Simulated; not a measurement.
A single-point calculation of BaO in the rocksalt structure with the program, at the level r2SCAN. The cell was relaxed with r2SCAN and then strained (epitaxial -3.0 % in the xy plane, free normal strain +2.37 %), with the atoms relaxed again with r2SCAN; k points keep the names of the unstrained zone.

input.yaml:
```yaml
crystal:
  lattice:
    - [0.0, 2.6887844011, 2.8376618204]
    - [2.6887844011, 0.0, 2.8376618204]
    - [2.6887844011, 2.6887844011, 0.0]
  atoms:
    - { symbol: Ba, position: [0.0, 0.0, 0.0] }
    - { symbol: O, position: [0.5, 0.5, 0.5] }
kpoints:
  mp_grid: { grid: [8, 8, 8] }
  band_path:
    path:
      - [0.0, 0.0, 0.0]
      - [0.5, 0.0, 0.5]
      - [0.625, 0.25, 0.625]
      - [0.375, 0.375, 0.75]
      - [0.5, 0.5, 0.5]
      - [0.5, 0.25, 0.75]
      - [0.0, 0.5, 0.5]
    npoints: 1
hamiltonian:
  xc: r2scan
scf:
  occupations: { method: fixed }
  n_extra_bands: 4
output:
  forces: true
  stress: true
  eigenvalues: true
  write_density: true
  write_potential: true
  elf: true
  volumetric_format: npy
```

Command: `dft run input.yaml --threads 2 --pin off --max-ram 29491MiB --backend cpu --events-out ev --progress --plain --runs-dir out`. It took 2.2 s on 2 threads of AMD EPYC 7R13 Processor (Zen 3), on a shared host; peak host memory 0.59 GiB.

Question: Predict the output.

Answer: The log, with set-up remarks and timings taken out:
```
Pseudopotential: Ba, paw, valence charge 10, recommended cutoff 500 eV (meta_gga)
Pseudopotential: O, paw, valence charge 6, recommended cutoff 500 eV (meta_gga)
Functional definition: r2SCAN
Crystal: 2 atoms, lattice volume = 41.030 Å³
Basis set: ecut = 500 eV, 1015 PW (Γ)
Bands: 12, of which v1, the nominal top of the filled ones, is band 8 counted from 1 (7 counted from 0)
Symmetry: 16 space group operations
Space group: I4/mmm (ITA 139)
k-points: 59 of 512
preconditioner: auto → none  [insulator: Δε(μ)=2.296 eV  ℏωp=21.7 eV]
SCF 1 converged in 7 iterations: F = -6535.922374 eV  dr2 = 7.34e-9
NSCF: frozen V_eff on 7 k-points
Free energy (F): -6535.922374 eV
Fermi energy:    8.965192 eV
--- Stress (GPa, compression-positive) ---
        5.348891       0.000000       0.000000
        0.000000       5.348891       0.000000
        0.000000       0.000000       0.021593
  P = ⅓ Tr σ = 3.5731 GPa (35.731 kbar)
```
Iteration counts and the last digits belong to this one run.

Levels at the listed points, from bands.tsv (eV from the Fermi energy, bands near the gap, counted from 0):
```tsv
# k_distance	band_3	band_4	band_5	band_6	band_7	band_8	band_9	band_10	band_11
# fermi_ev = 8.965192
# [0, 0, 0] at k_distance = 0.000000
# [0.5, 0, 0.5] at k_distance = 1.168406
# [0.625, 0.25, 0.625] at k_distance = 1.570810
# [0.375, 0.375, 0.75] at k_distance = 2.280191
# [0.5, 0.5, 0.5] at k_distance = 2.970892
# [0.5, 0.25, 0.75] at k_distance = 3.775699
# [0, 0.5, 0.5] at k_distance = 5.082017
# levels_relative_to = fermi_ev
0.000	-10.722	-10.722	-0.864	-0.620	-0.620	4.127	4.785	5.189	5.189
1.168	-11.517	-11.353	-0.619	-0.245	0.000	2.078	6.624	8.897	9.647
1.571	-11.316	-11.242	-1.208	-0.955	-0.161	3.509	6.680	7.685	8.658
2.280	-11.141	-11.091	-1.176	-1.036	-0.534	3.763	6.872	7.641	8.854
2.971	-10.821	-10.756	-2.217	-1.817	-1.795	5.250	7.649	7.769	7.850
3.776	-11.866	-10.722	-1.673	-0.619	-0.293	4.875	5.002	7.401	10.025
5.082	-11.517	-11.353	-0.619	-0.245	0.000	2.078	6.624	8.897	9.647
```
In order the rows are Γ, X, U, K, L, W, X.

Planar averages along the third cell vector, from rho_z.tsv and v_z.tsv (valence density with its augmentation; electrostatic potential energy of an electron, of which only differences have a meaning):

| z (Å) | ρ (e/Å³) | v_es (eV) |
| --- | --- | --- |
| 0.00 | 0.391 | -0.37 |
| 0.13 | 0.391 | -0.22 |
| 0.25 | 0.390 | 0.22 |
| 0.38 | 0.388 | 0.93 |
| 0.51 | 0.380 | 1.89 |
| 0.63 | 0.364 | 3.05 |
| 0.76 | 0.341 | 4.35 |
| 0.89 | 0.316 | 5.74 |
| 1.01 | 0.297 | 7.07 |
| 1.14 | 0.295 | 7.97 |
| 1.27 | 0.319 | 8.32 |
| 1.39 | 0.371 | 8.33 |
| 1.52 | 0.442 | 8.14 |
| 1.65 | 0.511 | 7.85 |
| 1.77 | 0.560 | 7.61 |
| 1.90 | 0.578 | 7.52 |
| 2.03 | 0.560 | 7.61 |
| 2.15 | 0.511 | 7.85 |
| 2.28 | 0.442 | 8.14 |
| 2.41 | 0.371 | 8.33 |
| 2.54 | 0.319 | 8.32 |
| 2.66 | 0.295 | 7.97 |
| 2.79 | 0.297 | 7.07 |
| 2.92 | 0.316 | 5.74 |
| 3.04 | 0.341 | 4.35 |
| 3.17 | 0.364 | 3.05 |
| 3.30 | 0.380 | 1.89 |
| 3.42 | 0.388 | 0.93 |
| 3.55 | 0.390 | 0.22 |
| 3.68 | 0.391 | -0.22 |

The r2SCAN gap is direct at X: 2.08 eV. Edges are sought over the mesh and the listed points. The mean pressure at these positions is +3.57 GPa, compression counted positive.

Spin-unpolarised throughout; all numbers are computed.

The runs are scalar-relativistic, without spin-orbit coupling.
